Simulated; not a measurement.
An input:

```yaml
crystal:
  lattice:
    - [5.1315182194, 0.0, 0.0]
    - [0.0, 5.1315182194, 0.0]
    - [0.0, 0.0, 5.1315182194]
  atoms:
    - { symbol: Cs, position: [0.0, 0.0, 0.0] }
hamiltonian:
  xc: blyp
  pseudopotentials:
    kind: paw
    paw:
      Cs: "pseudopotentials/Cs.paw"
basis:
  ecutwfc: 420
  fft_grid_basis: typed
kpoints:
  mp_grid: { grid: [7, 7, 7], shift: [0, 0, 0] }
magnetization:
  spin_polarized: false
scf:
  occupations: { method: fermi_dirac, width: 0.1 }
  lower_state_search: "off"
output:
  stress: true
```

Terminal output

```
Engine: dft, aarch64-unknown-linux-gnu
Pseudopotentials: kind: paw
Pseudopotential: Cs, paw, valence charge 9, recommended cutoff 420 eV (normal) 
Functional definition: BLYP
  parameter beta = 0.0042
  parameter a = 0.04918
  parameter b = 0.132
  parameter c = 0.2533
  parameter d = 0.349
  exchange = b88_x(beta = beta)
  correlation = lyp_c(a = a, b = b, c = c, d = d)
Crystal: 1 atoms, lattice volume = 135.126 Å³
Basis set: ecut = 420 eV, 2601 PW (Γ), exchange–correlation on 72×72×72 points (8 copies of the dense FFT grid, shifted against one another)
Bands: 9, of which v1, the nominal top of the filled ones, is band 5 counted from 1 (4 counted from 0)
Symmetry: 48 space group operations
Space group: Pm-3m (ITA 221), of the structure as read, at distance tolerance 5.1e-5 Å
k-points: 20 of 343
Non-local potential: Cs, projectors of the file, l = 0: 3, l = 1: 2, l = 2: 2, l = 3: 2
PAW form: soft (Blöchl's): semilocal exchange-correlation on the pseudo side does not see the compensation charge
PAW frozen core: Cs, regenerated for the run's functional, and the local potential with it (the file was generated under x = pbe(κ = 0.804, μ = 0.2195149727645171), c = pbe(β = 0.06672455060314922))
PAW one-centre angular grid: Cs, 194 points (default); XC on 64 Gauss nodes
Initial density: superposition of atomic densities (neutral atoms: chi_scale 0, normalization atom), corrected by the library's trained network
Initial wavefunctions: pseudopotential atomic-orbital guess
Functional: x = b88, c = lyp
SCF iter   1: F=—  HF=-5689.343648 eV  |F-HF|=—  |Δ(HF+E_count)|=         —  Δρ=1.37e-3  dr2=4.49e-3  ethr=1.77e-3  ⟨swp⟩=6.0  Hψ=1446  notcnv=0
SCF iter   2: F=—  HF=-5689.346331 eV  |F-HF|=—  |Δ(HF+E_count)|=   2.68e-3  Δρ=9.54e-4  dr2=3.12e-3  ethr=4.99e-5  ⟨swp⟩=2.2  Hψ=381  notcnv=0
SCF iter   3: F=—  HF=-5689.349964 eV  |F-HF|=—  |Δ(HF+E_count)|=   3.63e-3  Δρ=3.89e-4  dr2=9.80e-4  ethr=3.46e-5  ⟨swp⟩=2.0  Hψ=233  notcnv=0
SCF iter   4: F=—  HF=-5689.351677 eV  |F-HF|=—  |Δ(HF+E_count)|=   1.71e-3  Δρ=1.58e-4  dr2=9.62e-5  ethr=1.09e-5  ⟨swp⟩=2.2  Hψ=219  notcnv=0
SCF iter   5: F=—  HF=-5689.351868 eV  |F-HF|=—  |Δ(HF+E_count)|=   1.91e-4  Δρ=7.26e-5  dr2=1.31e-5  ethr=1.07e-6  ⟨swp⟩=3.0  Hψ=277  notcnv=0
SCF iter   6: F=—  HF=-5689.351942 eV  |F-HF|=—  |Δ(HF+E_count)|=   7.46e-5  Δρ=1.88e-5  dr2=8.91e-7  ethr=1.45e-7  ⟨swp⟩=2.6  Hψ=285  notcnv=0
SCF iter   7: F=—  HF=-5689.351956 eV  |F-HF|=—  |Δ(HF+E_count)|=   1.37e-5  Δρ=8.52e-6  dr2=1.60e-7  ethr=9.90e-9  ⟨swp⟩=2.8  Hψ=286  notcnv=0
SCF iter   8: F=-5689.351958 eV  HF=-5689.351958 eV  |F-HF|=5.27e-8  |Δ(HF+E_count)|=   1.50e-6  Δρ=1.97e-6  dr2=8.72e-9  ethr=1.11e-9  ⟨swp⟩=4.8  Hψ=567  notcnv=0
SCF 1 converged in 8 iterations: F = -5689.351958 eV  dr2 = 8.72e-9
SCF converged after 8 iterations
Free energy (F): -5689.351958 eV
Harris-Foulkes:  -5689.351958 eV  (|F-HF|=5.27e-8)
Internal energy: -5689.318284 eV  (E = F + TS)
E sigma→0 (E₀):  -5689.335121 eV
Entropy (-TS):   -0.033674 eV (-33.674 meV/atom)
Fermi energy:    2.038268 eV
--- Per-component energies (eV) ---
  E_band       = -96.343737
  E_kinetic    = 140.252256
  E_local      = -434.775795  (includes V_loc(G=0)·N_el)
  E_nonlocal   = 30.785222
  E_hartree    = 155.059891
  E_xc         = -170.296469
  E_vxc        = -121.170777  (∫ρ·V_xc dr)
  E_paw        = -5087.975887  (= ΣΔE_a)
  E_vpaw       = -21.554355  (= ΣTr[D̂ρ^β])
  E_aug_tail   = -0.000001  (compensation charges beyond the density's cutoff)
  E_ewald      = -322.452553
  E_core_change = 0.085052  (= ΣΔE_core)
  E_smearing   = -0.033674  (= −TS)
  E_closure    = -0.000000  (closes the sum)
  Σ components = -5689.351958   (vs F -5689.351958, Δ=0.00e0)
--- Stress (GPa, compression-positive) ---
        0.105779       0.000000       0.000000
        0.000000       0.105779       0.000000
       -0.000000       0.000000       0.105779
  P = ⅓ Tr σ = 0.1058 GPa (1.058 kbar)
```

Timing: the BLYP equation of state behind this took 1.1 s (wall time) on 2 threads (processor not recorded). The program was a development build.
